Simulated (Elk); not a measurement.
Turning relativity up and down in Ba (bcc type)

```yaml
crystal:
  lattice:
    - [-2.51247, 2.51247, 2.51247]
    - [2.51247, -2.51247, 2.51247]
    - [2.51247, 2.51247, -2.51247]
  atoms:
    - { symbol: Ba, position: [0.00000, 0.00000, 0.00000] }
```

The cell is held at a set volume and isn't relaxed, so it needn't be at zero pressure.

Computed with Elk 11.2.3 (with local patches); functional PBE, with spin–orbit coupling. Settings: a Γ-centred 11×11×11 k mesh, Fermi–Dirac smearing of 0.082 eV, R·Kmax = 7.5, lmax = 8, sphere radii Ba 2.60 bohr, no spin polarisation. Methods: all-electron APW+lo with Dirac cores.

Elk adds spin–orbit coupling in a second variation, which leaves splittings of heavy p states low (gaps of thallium halides came out 0.2 eV above those of Dirac's equation). Elk's basis wasn't converged run by run.

The speed of light is multiplied by the factor in the first column at a fixed cell: 100 is the non-relativistic limit, and factors under 1 make relativity stronger than in nature. Core levels are depths below the Fermi level (valence top where gapped); d and s states are counted within 12 eV under the Fermi level.

```
c/c0  N(EF), interpolated DOS (states/eV/atom)  Ba 4s (eV)  Ba 4p splitting (eV)  filled s in the sphere (e)  sphere electrons − Z, Ba
   1                                         ?       238.9                 15.38                        0.07                    -2.764
 1.3                                      1.32       230.6                  8.67                        0.07                    -2.779
   5                                      1.46       220.6                  0.55                        0.06                         ?
 100                                      1.48       219.9                  0.00                        0.06                    -2.801
```

Question: Give the missing entry: row "1", column "N(EF), interpolated DOS (states/eV/atom)".

Answer: 1.22.

Question: Give the missing entry: row "5", column "sphere electrons − Z, Ba".

Answer: -2.800.

Time and hardware: 4 timed runs behind this took 44 to 50 s of wall time each, on one thread of Arm Neoverse V2. Launch command: `OMP_NUM_THREADS=1 elk`. The hosts were shared with other jobs, which can slow a run.
